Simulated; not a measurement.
## Ti5Ge3 at a changed volume: Electric field gradients

The cell is an entry of the Crystallography Open Database (COD), relaxed with PBE at fixed cell and then changed (volume scaled by 0.96, ions relaxed).

```
Ti Ge
1.0
     7.43513    0.00000    0.00000
    -3.71757    6.43902    0.00000
     0.00000    0.00000    5.15241
Ti Ge
10 6
Direct
  0.33333 0.66667 0.00000
  0.66667 0.33333 0.50000
  0.66667 0.33333 0.00000
  0.33333 0.66667 0.50000
  0.24781 0.00000 0.25000
  0.24781 0.24781 0.75000
  0.00000 0.24781 0.25000
  0.75219 0.00000 0.75000
  0.75219 0.75219 0.25000
  0.00000 0.75219 0.75000
  0.60929 0.00000 0.25000
  0.60929 0.60929 0.75000
  0.00000 0.60929 0.25000
  0.39071 0.00000 0.75000
  0.39071 0.39071 0.25000
  0.00000 0.39071 0.75000
```

Sites (sets of like atoms) are named by element and the number of their first atom in this list.

Computed with an electronic-structure code: DFT, PBE, plane waves and PAW, scalar-relativistic, 420 eV cutoff, Γ-centred 6×6×7 k-points, Fermi–Dirac smearing 0.05 eV.

C_Q = eQV_zz/h, which is 24.18 MHz for Q = 1 b and V_zz = 10²¹ V/m²; η = (V_xx − V_yy)/V_zz. Directions are in the Cartesian axes of the cell vectors above, for the atom listed; none is given where the gradient is under 0.02 or η is above 0.95.

Question: What field gradients does the calculation give at each kind of site?

Answer: 

```json
{"site": "Ti1", "first atom": "1", "first shell": "8 Ti at 2.58–3.13 Å, 6 Ge at 2.63 Å", "V_zz (10²¹ V/m²)": "-1.56", "η": "0.00", "direction of V_zz (x, y, z)": "0.00 0.00 1.00"}
{"site": "Ti5", "first atom": "5", "first shell": "5 Ge at 2.55–2.79 Å, 10 Ti at 3.13–3.19 Å", "V_zz (10²¹ V/m²)": "-3.97", "η": "0.10", "direction of V_zz (x, y, z)": "0.00 1.00 0.00"}
{"site": "Ge", "first atom": "11", "first shell": "9 Ti at 2.55–2.79 Å, 2 Ge at 3.05 Å", "V_zz (10²¹ V/m²)": "8.25", "η": "0.70", "direction of V_zz (x, y, z)": "0.00 0.00 1.00"}
```

An axis of threefold or higher order runs through Ti1, so V_zz lies along it and η is zero.

The run finds no gap above 0.1 eV (a metal, or nearly one), so the gradients can move by 10 % or more with the k-mesh. At this changed cell the PBE pressure is 8 GPa.

Run time: the run behind this (16 atoms in its input) needed 41 s of wall time on 4 threads of Intel Xeon Platinum 8375C (Ice Lake), with a peak memory of 1.5 GiB. The command was `dft run input.yaml --threads 4 --pin off --max-ram 8192MiB --backend cpu --events-out ev --progress --plain --runs-dir out`. The host was shared, and the program was a development build.
